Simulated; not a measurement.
## Two states of CaCrF$_{6}$

```yaml
crystal:
  lattice:
    - [2.72777, 4.71404, 0.01209]
    - [-2.67263, 4.68221, 0.00074]
    - [-0.00834, -3.12553, 4.75065]
  atoms:
    - { symbol: Cr, position: [0.00112, 0.98974, 0.00001] }
    - { symbol: Ca, position: [0.49574, 0.49956, 0.50170] }
    - { symbol: F, position: [0.21634, 0.63024, 0.77061] }
    - { symbol: F, position: [0.92772, 0.22067, 0.77846] }
    - { symbol: F, position: [0.63733, 0.91050, 0.77396] }
    - { symbol: F, position: [0.78638, 0.36548, 0.22314] }
    - { symbol: F, position: [0.06853, 0.77853, 0.22578] }
    - { symbol: F, position: [0.37751, 0.06916, 0.23129] }
```

Single point with r2SCAN, with U_eff = 4.16 eV on Cr d (all-electron-ortho-atomic projectors). Cutoff 500 eV, PAW datasets, 4×4×4 Γ-centred k mesh, tetrahedron filling.

State A: Cr1 up (collinear spin). State B: no moments (no spin polarisation).

Task: Compare the two self-consistent states.

Result: State A is lower by 282.3 meV an atom at zero smearing.

```tsv
state	free energy (meV/atom)	largest moment in a small sphere (μB)	net moment (μB/cell)	gap on mesh (eV)	pressure (GPa)	largest force (eV/Å)
A	0.0	1.85	2.00	1.48	-10.1	1.70
B	282.3	0.00	0.00	1.39	-10.7	1.86
```

Origin: a strained cell with displaced atoms, so it need not be a known compound. Caveats: empty levels are not fully converged; atoms or cell far from equilibrium; forces and stress under tetrahedra may miss the slope of the energy.

Run times: of two timed runs behind this (inputs of 8 atoms), the shorter took 2.5 min of wall time and the longer 2.9 min, on one thread (processor not recorded). Launch command: `dft run input.yaml --threads 1 --pin off --max-ram 2560MiB --backend cpu --events-out ev --progress --plain --runs-dir out`. The program was a development build.
